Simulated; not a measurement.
The calculation used DFT PBE, scalar-relativistic, plane waves, PAW. Cutoff 420 eV, Γ-centred meshes of about 0.25 Å⁻¹ or finer for metals and 0.3 Å⁻¹ for insulators (2π included), Gaussian smearing. Collinear spin where magnetic atoms keep a moment.

Relaxed structures of Si3IrRu, with energies over the first row. Coordination counts Si atoms around Ir and Ru (those within 1.25 times the shortest such distance or 1.15 times the sum of covalent radii, 1.27 where that leaves under three; a plus sign parts nearer from farther groups).

```tsv
#	form	sites	V (Å³/atom)	coordination	ΔE (meV/atom)	moments
1	P6_3mc	Si 2b, 2b, 2a; Ru 2b; Ir 2b	15.3	Ru 7, Ir 7	0	no moments
2	I4mm	Si 2a, 2a, 2a; Ru 2a; Ir 2a	13.6	Ru 9, Ir 5+4	126	ferromagnetic moments up to 0.2 μB
```

A further structure, relaxed alike (no moments):

```cif
data_structure
_symmetry_space_group_name_H-M 'P 1'
_symmetry_Int_Tables_number 1
_cell_length_a 3.9791
_cell_length_b 3.9791
_cell_length_c 5.2937
_cell_angle_alpha 90.000
_cell_angle_beta 90.000
_cell_angle_gamma 120.000
_cell_volume 72.59
loop_
_atom_site_label
_atom_site_type_symbol
_atom_site_fract_x
_atom_site_fract_y
_atom_site_fract_z
_atom_site_occupancy
Si1 Si 0.33333 0.66667 0.97147 1
Si2 Si 0.00000 0.00000 0.37081 1
Si3 Si 0.66667 0.33333 0.63748 1
Ru1 Ru 0.00000 0.00000 0.83619 1
Ir1 Ir 0.66667 0.33333 0.18406 1
```

Q: Place it among the others.

A: It is the lowest, 41 meV/atom below row 1, with space group P3m1 (No. 156) and 14.5 Å³/atom. Counting Si atoms around Ir and Ru, this cell has Ru 7+1, Ir 7+1 and row 1 has Ru 7, Ir 7. Si on its first site is surrounded by 3 Ru at 2.41 Å, 3 Ir at 2.56 Å, 3 Si at 2.90 Å and 3 Si at 3.12 Å; Si on its second site is surrounded by 1 Ru at 2.46 Å, 3 Ir at 2.50 Å, 3 Si at 2.70 Å, 1 Ru at 2.83 Å and 3 Si at 3.12 Å; Ru is surrounded by 7 Si at 2.41–2.53 Å, 1 Si at 2.83 Å and 3 Ir at 2.94 Å; Ir has 7 Si at 2.40–2.56 Å, 1 Si at 2.89 Å and 3 Ru at 2.94 Å; 1 more site not described.

These runs have no spin–orbit coupling, which can matter for Ir. Another magnetic order may lie lower. Trial moments fell under 0.15 μB along the way in P3m1 and P6_3mc; another start might hold them. With atoms moved at random, row 1 and the further cell came back. Row 2 had no clear such test and can be a saddle point. Some candidate types were left out of the draw beforehand, so a known form may be missing.

Wall-clock times, where recorded: PBE single point (2 runs, 5 to 10 atoms), 15 to 35 s each on one thread; PBE cell relaxation (3 runs, 5 to 10 atoms), 77 s to 14 min each on one thread; PBE phonon run, 5 min on 3 threads. They ran on AMD EPYC 7R43 (Zen 3). Launch command of the longest: `dft run input.yaml --threads 1 --pin off --max-ram 2560MiB --backend cpu --events-out ev --progress --plain --runs-dir out`. The times give a sense of scale, and aren't a controlled comparison. The hosts were shared, so the times are rough. The program was a development build.
